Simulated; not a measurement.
**What a trial cell of SnW₂N₃ relaxes into**

The calculation used DFT PBE, scalar-relativistic, plane waves, PAW. Cutoff 420 eV, Γ-centred k mesh, Gaussian smearing, no spin polarisation in the final step.

The start puts SnW₂N₃ on the sites of a reported CsAu3S2 cell (P-3m1, No. 164), with Sn in place of Cs, W in place of S, N in place of Au, at a guessed volume.

```xyz
6
Lattice="5.0677 0.0000 0.0000 -2.5339 4.3888 0.0000 0.0000 0.0000 4.1576" Properties=species:S:1:pos:R:3 pbc="T T T"
Sn    0.0000    0.0000    2.0788
W     2.5339    1.4629    1.2182
W     0.0000    2.9258    2.9394
N     2.5339    0.0000    0.0000
N    -1.2669    2.1944    0.0000
N     1.2669    2.1944    0.0000
```

Cell and atoms relax at zero pressure; the relaxation can't lower the symmetry of the start. After a coarse first stage the cell is made exact in the group found at 0.06 Å.

The zero of energy is the elements' standard structures at the same level (N₂ as a molecule); no fitted shifts are applied.

(1) Describe the relaxed structure.

(2) What are its volume, energy, density and gap?

## Answers

(1) It keeps P-3m1 (No. 164). Conventional cell: a = 5.288 Å, c = 4.163 Å. Around Sn lie 6 W at 3.23 Å and 12 N at 3.36 Å; W is coordinated by 3 N at 1.85 Å; N has 2 W at 1.85 Å.

```xyz
6
Lattice="5.2877 0.0000 0.0000 -2.6438 4.5792 0.0000 0.0000 0.0000 4.1630" Properties=species:S:1:pos:R:3 pbc="T T T"
Sn    0.0000    0.0000    2.0815
W     2.6438    1.5264    1.0386
W     0.0000    3.0528    3.1244
N     2.6438    0.0000    0.0000
N    -1.3219    2.2896    0.0000
N     1.3219    2.2896    0.0000
```

(2) The volume per atom is 16.80 Å³. The density is 8.70 g/cm³ and the energy over the elements is 0.43 eV/atom. The gap on the 12×12×10 mesh is 0 eV (a metal).

The final run used a 12×12×10 mesh on its 6-atom cell and 0.10 eV smearing. For metals, differences of a few meV/atom aren't resolved. Spin–orbit coupling is left out. Symmetry constrained the relaxation, so the result can be a saddle point.

Cost: 3 runs of about 2.8 core-minutes in all, on Arm Neoverse V1 (shared hosts).